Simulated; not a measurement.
Computed with an electronic-structure code, DFT PBE, scalar-relativistic, plane waves, PAW. Settings: cutoff 420 eV, Γ-centred meshes spaced at most about 0.3 Å⁻¹, and about 0.25 Å⁻¹ or finer for metals (2π included), Gaussian smearing. No spin polarisation.

The zero of energy is the elements' standard structures at the same level (O₂ as a molecule); no fitted shifts are applied.

Temperature and zero-point effects are left out. The comparison covers the computed candidates alone. Weakly bound directions are ill-defined at this level, which has no dispersion term. These runs have no spin–orbit coupling, which can matter for Pb. Kohn–Sham gaps at this level usually fall short of measured ones. The missing spin–orbit coupling can work the other way here.

A search for ZrPb₂O₅ gave 4 distinct relaxed structures. Coordination counts O atoms around Pb and Zr (those within 1.25 times the shortest such distance or 1.15 times the sum of covalent radii; a plus sign parts nearer from farther groups; a slash parts the counts of unlike sites). Cells relaxed within their symmetry can be saddle points.

Question: Which structure of ZrPb₂O₅ came out lowest?

Answer: The one with space group Pmmn (No. 59), reached from: a cell proposed by chemical analogy. It has a = 3.399 Å, b = 12.972 Å, c = 6.295 Å, 17.3 Å³/atom, a gap of 2.36 eV on the mesh. Around Zr lie 8 O at 2.17–2.25 Å; around Pb lie 4 O at 2.28–2.48 Å; O on a site of symmetry m is surrounded by 1 O at 1.49 Å, 2 Zr at 2.25 Å, 1 O at 2.75 Å and 2 O at 2.91 Å; O on a site of symmetry mm2 has 2 Zr at 2.18 Å, 2 Pb at 2.41 Å and 6 O at 2.75 Å; 1 more site not described. Its energy over the elements is −1.750 eV/atom. A negative formation energy is needed for stability but isn't enough: competing phases decide. An observed structure of this formula, if there is one, may be missing.

```
Zr Pb O
1.0
     3.39906    0.00000    0.00000
     0.00000   12.97225    0.00000
     0.00000    0.00000    6.29526
Zr Pb O
2 4 10
Cartesian
  0.0000 6.4861 3.9814
  1.6995 0.0000 2.3139
  1.6995 4.2220 1.7837
  1.6995 8.7503 1.7837
  0.0000 2.2641 4.5116
  0.0000 10.7081 4.5116
  1.6995 5.7424 5.2622
  1.6995 7.2299 5.2622
  1.6995 6.4861 2.6130
  0.0000 8.5431 3.2937
  0.0000 4.4291 3.2937
  0.0000 0.7437 1.0330
  0.0000 12.2285 1.0330
  0.0000 0.0000 3.6822
  1.6995 2.0570 3.0015
  1.6995 10.9153 3.0015
```

Question: How much higher is the Pm structure with 19.3 Å³/atom and coordination Zr 1+5, Pb 3/5 (reached from: NaLi5N2 type (Pm))?

Answer: 65 meV/atom. Its gap on the mesh is 1.01 eV.

Question: How much higher is the Cmcm structure with 17.2 Å³/atom and coordination Zr 6, Pb 4+2 (reached from: a cell proposed by chemical analogy)?

Answer: 8 meV/atom. It has no gap on its mesh.

Some structure types and database cells were kept out of the candidates from the start, so a known form may be missing.
